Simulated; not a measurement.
**How settings move the results for CuO**

```
CELL_PARAMETERS angstrom
0.00000 2.26180 2.26180
2.26180 0.00000 2.26180
2.26180 2.26180 0.00000
ATOMIC_POSITIONS crystal
Cu 0.00000 0.00000 0.00000
O 0.25000 0.25000 0.25000
```

Atoms are numbered in the order listed.

The cell was built from the zincblende type and relaxed in the same program, and has space group F-43m; it needn't be a known or the stable phase.

All numbers below come from DFT, PBE, PAW with the program's default frozen-core files, scalar-relativistic.

The runs use a Γ-centred 16×16×16 k mesh, Fermi–Dirac smearing of 0.05 eV, cutoff 420 eV, no spin polarisation. One setting is then changed at a time.

```
         k mesh  free energy less the base's (meV/atom)  P (GPa)
16×16×16 (base)                                     0.0     0.01
          5×5×5                                       ?    -0.02
          8×8×8                                       ?    -0.05
       12×12×12                                    -0.2    -0.01
       22×22×22                                     0.0     0.01
```

Fill in "free energy less the base's (meV/atom)" for the row "8×8×8".

-1.5.

What belongs in the row "5×5×5", column "free energy less the base's (meV/atom)"?

-5.6.

Timing: 5 timed runs behind this (inputs of 2 atoms) needed 1.6 to 22 s of wall time each (median 3.4 s), on one thread of AMD EPYC 7R43 (Zen 3) or Arm Neoverse V2. Launch command: `dft run input.yaml --threads 1 --pin off --max-ram 2048MiB --backend cpu --events-out ev --progress --plain --runs-dir out`. The hosts were shared, so the times are rough. The program was a development build.
